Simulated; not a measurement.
An input:

```yaml
crystal:
  lattice:
    - [0.0, 2.1131132724, 2.1131132724]
    - [2.1131132724, 0.0, 2.1131132724]
    - [2.1131132724, 2.1131132724, 0.0]
  atoms:
    - { symbol: As, position: [0.0, 0.0, 0.0] }
hamiltonian:
  xc: blyp
  pseudopotentials:
    kind: paw
    paw:
      As: "pseudopotentials/As.paw"
basis:
  ecutwfc: 420
  fft_grid_basis: typed
kpoints:
  mp_grid: { grid: [14, 14, 14], shift: [0, 0, 0] }
magnetization:
  spin_polarized: false
scf:
  occupations: { method: fermi_dirac, width: 0.1 }
  lower_state_search: "off"
output:
  stress: true
```

Output

```
Engine: dft, aarch64-unknown-linux-gnu
Pseudopotentials: kind: paw
Pseudopotential: As, paw, valence charge 15, recommended cutoff 420 eV (normal) 
Functional definition: BLYP
  parameter beta = 0.0042
  parameter a = 0.04918
  parameter b = 0.132
  parameter c = 0.2533
  parameter d = 0.349
  exchange = b88_x(beta = beta)
  correlation = lyp_c(a = a, b = b, c = c, d = d)
Crystal: 1 atoms, lattice volume = 18.871 Å³
Basis set: ecut = 420 eV, 339 PW (Γ), exchange–correlation on 40×40×40 points (8 copies of the dense FFT grid, shifted against one another)
Bands: 12, of which v1, the nominal top of the filled ones, is band 8 counted from 1 (7 counted from 0)
Symmetry: 48 space group operations
Space group: Fm-3m (ITA 225), of the structure as read, at distance tolerance 2.7e-5 Å
k-points: 104 of 2744
Non-local potential: As, projectors of the file, l = 0: 2, l = 1: 2, l = 2: 3, l = 3: 1
PAW form: soft (Blöchl's): semilocal exchange-correlation on the pseudo side does not see the compensation charge
PAW frozen core: As, regenerated for the run's functional, and the local potential with it (the file was generated under x = pbe(κ = 0.804, μ = 0.2195149727645171), c = pbe(β = 0.06672455060314922))
PAW one-centre angular grid: As, 590 points (default); XC on 64 Gauss nodes
Initial density: superposition of atomic densities (neutral atoms: chi_scale 0, normalization atom), corrected by the library's trained network
Initial wavefunctions: pseudopotential atomic-orbital guess
Functional: x = b88, c = lyp
SCF iter   1: F=—  HF=-4865.928534 eV  |F-HF|=—  |Δ(HF+E_count)|=         —  Δρ=9.66e-3  dr2=1.59e-2  ethr=1.77e-3  ⟨swp⟩=5.1  Hψ=7340  notcnv=0
SCF iter   2: F=—  HF=-4865.924731 eV  |F-HF|=—  |Δ(HF+E_count)|=   3.80e-3  Δρ=5.86e-3  dr2=6.40e-3  ethr=1.06e-4  ⟨swp⟩=1.0  Hψ=2084  notcnv=0
SCF iter   3: F=—  HF=-4865.922606 eV  |F-HF|=—  |Δ(HF+E_count)|=   2.13e-3  Δρ=9.76e-4  dr2=1.91e-4  ethr=4.26e-5  ⟨swp⟩=2.2  Hψ=2005  notcnv=0
SCF iter   4: F=—  HF=-4865.922364 eV  |F-HF|=—  |Δ(HF+E_count)|=   2.43e-4  Δρ=4.08e-4  dr2=1.94e-5  ethr=1.27e-6  ⟨swp⟩=2.0  Hψ=1990  notcnv=0
SCF iter   5: F=—  HF=-4865.922357 eV  |F-HF|=—  |Δ(HF+E_count)|=   6.86e-6  Δρ=7.21e-5  dr2=1.09e-6  ethr=1.29e-7  ⟨swp⟩=2.0  Hψ=1982  notcnv=0
SCF iter   6: F=-4865.922356 eV  HF=-4865.922356 eV  |F-HF|=2.62e-9  |Δ(HF+E_count)|=   1.10e-6  Δρ=4.74e-6  dr2=3.85e-9  ethr=6.67e-10  ⟨swp⟩=4.2  Hψ=4048  notcnv=0
SCF 1 converged in 6 iterations: F = -4865.922356 eV  dr2 = 3.85e-9
SCF converged after 6 iterations
Free energy (F): -4865.922356 eV
Harris-Foulkes:  -4865.922356 eV  (|F-HF|=2.62e-9)
Internal energy: -4865.896492 eV  (E = F + TS)
E sigma→0 (E₀):  -4865.909424 eV
Entropy (-TS):   -0.025864 eV (-25.864 meV/atom)
Fermi energy:    13.190528 eV
--- Per-component energies (eV) ---
  E_band       = -197.036393
  E_kinetic    = 103.527497
  E_local      = -1444.457525  (includes V_loc(G=0)·N_el)
  E_nonlocal   = -673.645282
  E_hartree    = 830.217247
  E_xc         = -78.253036
  E_vxc        = -77.627439  (∫ρ·V_xc dr)
  E_paw        = -1846.051874  (= ΣΔE_a)
  E_vpaw       = 234.728840  (= ΣTr[D̂ρ^β])
  E_aug_tail   = 0.000007  (compensation charges beyond the density's cutoff)
  E_ewald      = -1757.429144
  E_core_change = 0.195620  (= ΣΔE_core)
  E_smearing   = -0.025864  (= −TS)
  E_closure    = 0.000000  (closes the sum)
  Σ components = -4865.922356   (vs F -4865.922356, Δ=0.00e0)
--- Stress (GPa, compression-positive) ---
        9.913314       0.000000       0.000000
       -0.000000       9.913314       0.000000
       -0.000000      -0.000000       9.913314
  P = ⅓ Tr σ = 9.9133 GPa (99.133 kbar)
```

Cost: the BLYP equation of state behind this needed 0.76 s (wall time) on 2 threads (processor not recorded). The program was a development build.
